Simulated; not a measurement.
## Structure optimisation: chromium, A15

Level of theory: DFT, RPBE, plane waves (420 eV) with PAW, scalar-relativistic. (PAW data from PBE, frozen cores regenerated.)

k-point mesh 6×6×6, Fermi-Dirac smearing 0.05 eV, starting moments 1.50 ×8 μB. Cell and atoms relax.

Starting structure:

```xyz
8
Lattice="4.5779 0.0000 0.0000 0.0000 4.5779 0.0000 0.0000 0.0000 4.5779" Properties=species:S:1:pos:R:3 pbc="T T T"
Cr    0.0000    0.0000    0.0000
Cr    2.2890    2.2890    2.2890
Cr    1.1445    0.0000    2.2890
Cr    3.4334    0.0000    2.2890
Cr    2.2890    1.1445    0.0000
Cr    2.2890    3.4334    0.0000
Cr    0.0000    2.2890    1.1445
Cr    0.0000    2.2890    3.4334
```

What cell does the relaxation end in?

Pm-3n with a = 4.573 Å; 11.95 Å³ per atom against 11.99 at the start (-0.3 %).

How much energy does the relaxation gain?

0.1 meV per atom.

Path of the relaxation (the plane waves are chosen anew near the end, which can shift the energy a little):

| step | E − E(final) (meV/atom) | V (Å³/atom) | P (GPa) | max force (eV/Å) |
| --- | --- | --- | --- | --- |
| 0 | 0.10 | 11.993 | -0.79 | 0.000 |
| 1 | -0.03 | 11.957 | -0.09 | 0.000 |
| 2 | -0.03 | 11.952 | 0.00 | 0.000 |
| 3 | 0.00 | 11.952 | 0.00 | 0.000 |

Which magnetic state does it end in?

non-magnetic.

The RPBE relaxation behind this (8 atoms in its input) took 19 s (wall time) on 4 threads of Arm Neoverse V2, with a peak memory of 0.6 GiB. Command: `dft run input.yaml --threads 4 --pin off --max-ram 8192MiB --backend cpu --events-out ev --progress --plain --runs-dir out`. The host was shared, and the program was a development build.
